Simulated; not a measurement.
ScH3 (BiF3-type structure)

The computed numbers are results of PBE, scalar-relativistic (no spin polarisation) in a plane-wave PAW code at 420 eV, Γ-centred 12×12×12 mesh, 0.05 eV Gaussian smearing; PAW files: the program's generated set soft_2.

```xyz
4
Lattice="0.0000 2.3798 2.3798 2.3798 0.0000 2.3798 2.3798 2.3798 0.0000" Properties=species:S:1:pos:R:3 pbc="T T T"
Sc    0.0000    0.0000    0.0000
H     2.3798    2.3798    2.3798
H     1.1899    1.1899    1.1899
H     3.5697    3.5697    3.5697
```

The start was a prototype's sites filled with these elements, not a measured cell.

The run above is the reference. The same cell was run again with other input settings; several of them aren't fit for production, so the rows show the settings' effect and aren't properties of the material.

```tsv
keys changed	outcome	ΔE (meV/atom)	P (GPa)	gap on the mesh (eV)	cell moment (μB)	largest force component (eV/Å)	SCF iterations	rough core-seconds	new warnings
none (reference)	converged	0.0	0.0	metal	–	0.000	–	–	–
hamiltonian.dispersion: "d4"	converged	–	-4.4	metal	–	0.000	6	2.4	–
scf.lower_state_search: "standard"; hamiltonian.xc: "pbe" → "rpbe"; hamiltonian.hubbard: {"sites": [{"species": "Sc", "l": "d", "u_eff": 1.0}], "double_counting": "fll"}	converged	–	4.4	metal	–	0.000	7	2.1	filled band counts differ across k points
hamiltonian.hubbard: {"sites": [{"species": "Sc", "l": "d", "u_eff": 4.0}], "double_counting": "amf"}; hamiltonian.pseudopotentials: {"kind": "paw", "source": "jth"}; basis.ecutwfc: 420 → "25.7 Ry"	converged	–	0.0	metal	–	0.000	8	1.8	cutoff below recommended; filled band counts differ across k points; radial quadrature taken
scf.convergence.dr2_threshold: 1e-11	converged	0.0	0.0	metal	–	0.000	7	1.2	–
scf.algorithm: "density_mixing"	converged	0.0	0.0	metal	–	0.000	6	1.1	–
```

ΔE is the energy with the smearing extrapolated to zero. It is left out where the change alters the Hamiltonian or the spin treatment. The varied runs start from atomic densities (corrected by the program's trained start where that serves), with the default search for lower states unless a row changes it.

What happens with these changes: kpoints.mp_grid.grid: [12, 12, 12] → [8, 8, 8]; hamiltonian.hubbard: {"sites": [{"species": "Sc", "l": "d", "u_eff": 1.0}], "double_counting": "fll"}; scf.occupations.width: 0.05 → 0.1?

outcome converged, P (GPa) 1.5, gap on the mesh (eV) metal, largest force component (eV/Å) 0.000, SCF iterations 7, rough core-seconds 1.4, new warnings filled band counts differ across k points.

What happens with these changes: hamiltonian.xc: "pbe" → "r2scan"?

outcome converged, P (GPa) -0.9, gap on the mesh (eV) metal, largest force component (eV/Å) 0.000, SCF iterations 7, rough core-seconds 2.1, new warnings cutoff below recommended.

Changing scf.algorithm only steers the path to self-consistency, so the energy stays within 0.5 meV/atom.

Other pseudopotential files need their own cutoff; where it is too low, pressure and moments show the cutoff and not the files.

The pair part of a dispersion correction pulls inward (a three-body part mostly pushes out), and in metals and ionic crystals with large ions it often overbinds.

1 further run (cut off, refused for memory, with changed atoms or starts, or in doubt) is left out.

Hardware for the timed runs behind this: 2 threads of Arm Neoverse V2. The hosts were shared, and the program was a development build.
